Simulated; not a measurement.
## H interstitial in LuFe2B2

All numbers are calculated (PBEsol, collinear spin, no spin-orbit coupling; PAW set soft_2, 420 eV, k-mesh 5×5×2 shifted by half a step), not measured.

The relaxed host crystal (no gap at this level of theory):

```cif
data_structure
_symmetry_space_group_name_H-M 'P 1'
_symmetry_Int_Tables_number 1
_cell_length_a 5.1641
_cell_length_b 5.1641
_cell_length_c 5.1641
_cell_angle_alpha 141.310
_cell_angle_beta 141.310
_cell_angle_gamma 55.869
_cell_volume 53.40
loop_
_atom_site_label
_atom_site_type_symbol
_atom_site_fract_x
_atom_site_fract_y
_atom_site_fract_z
_atom_site_occupancy
Lu1 Lu 0.00000 0.00000 0.00000 1
Fe1 Fe 0.75000 0.25000 0.50000 1
Fe2 Fe 0.25000 0.75000 0.50000 1
B1 B 0.38787 0.38787 0.00000 1
B2 B 0.61213 0.61213 0.00000 1
```

Supercell of 20 atoms, rows of the matrix [[-1,1,0],[-1,-1,-2],[-1,-1,0]] times the cell vectors; H interstitial at (0.042, 0.542, 0.500) in fractions of the cell above. Atoms are relaxed at the host's cell, from a start shaken by 0.05 Å near the defect.

Nearest atoms to the added H: relaxed B 1.35 Å, Fe 1.57 Å, Lu 2.00 Å, Lu 2.00 Å, B 2.16 Å, B 2.29 Å, Fe 2.62 Å, Fe 2.62 Å.

| charge | moment of the cell (μB) | moment on H (μB) | gap of the cell on the mesh (eV) |
| --- | --- | --- | --- |
| 0 | 10.50 | 0.00 | 0.00 |

Formation energy of the neutral defect: 0.53 eV, taking atoms from and to the elements' standard states (no corrections for gases), so it belongs to those chemical potentials alone.

Caveats: small supercell, so energies and levels can be off by tenths of an eV; one random start near the defect, so other minima are possible; the structure is a trial one, which the measured volume doesn't suit well.

Wall times, where recorded: PBEsol single point (20 atoms), 7.1 s; PBEsol cell relaxation (2 runs, 5 atoms), 27 to 31 s each; PBEsol relaxation (21 atoms), 6.7 min. They ran on 8 threads of Intel Xeon at 2.6 GHz (Ice Lake). Launch command: `dft run input.yaml --threads 8 --pin off --max-ram 14336MiB --backend cpu --events-out ev --progress --plain --runs-dir out`. The times give a sense of scale, and aren't a controlled comparison. The machines were shared, so the times are rough. The program was a development build.
